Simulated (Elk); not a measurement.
# A metal with nuclear charge 24.55 (Cr–Mn)

In a virtual crystal each site holds one averaged atom with a fractional nuclear charge, a model of a random alloy or of doping without local disorder.

Elk 11.2.3 (with local patches), all-electron APW+lo, PBEsol, scalar-relativistic bands, R·Kmax = 7.5, lmax = 8, energies extrapolated to zero smearing, Fermi–Dirac smearing of 0.054 eV, spheres of 2.20 bohr, meshes bcc 19×19×19, fcc 18×18×18, hcp 17×17×10; all structures at 11.36 Å³/atom, hcp at c/a = 1.62. For eight real non-magnetic metals such differences agreed with a second LAPW code within 2 meV/atom on the same meshes, but the meshes themselves leave up to 10 meV/atom. N(EF) comes from the interpolated density of states. The volume was set, not relaxed. Ferromagnetic starts of bcc and fcc and hcp fell back to the non-magnetic state.

Antiferromagnetic order, which Cr and Mn prefer near zero pressure, wasn't tried.

Q: Which structure is lowest at this volume?

A: bcc, 104 meV/atom below fcc:

```json
{"structure": "bcc", "E − E(bcc, no spin) (meV/atom)": "0.0", "N(EF), interpolated DOS (states/eV/atom)": "1.73"}
{"structure": "fcc", "E − E(bcc, no spin) (meV/atom)": "104.2", "N(EF), interpolated DOS (states/eV/atom)": "1.39"}
{"structure": "hcp", "E − E(bcc, no spin) (meV/atom)": "143.6", "N(EF), interpolated DOS (states/eV/atom)": "1.92"}
```

Cost: 3 timed runs behind this took 27 to 69 s of wall time each, on one thread of Arm Neoverse N1. Launch command: `OMP_NUM_THREADS=1 elk`. The hosts were shared with other jobs, which can slow a run.
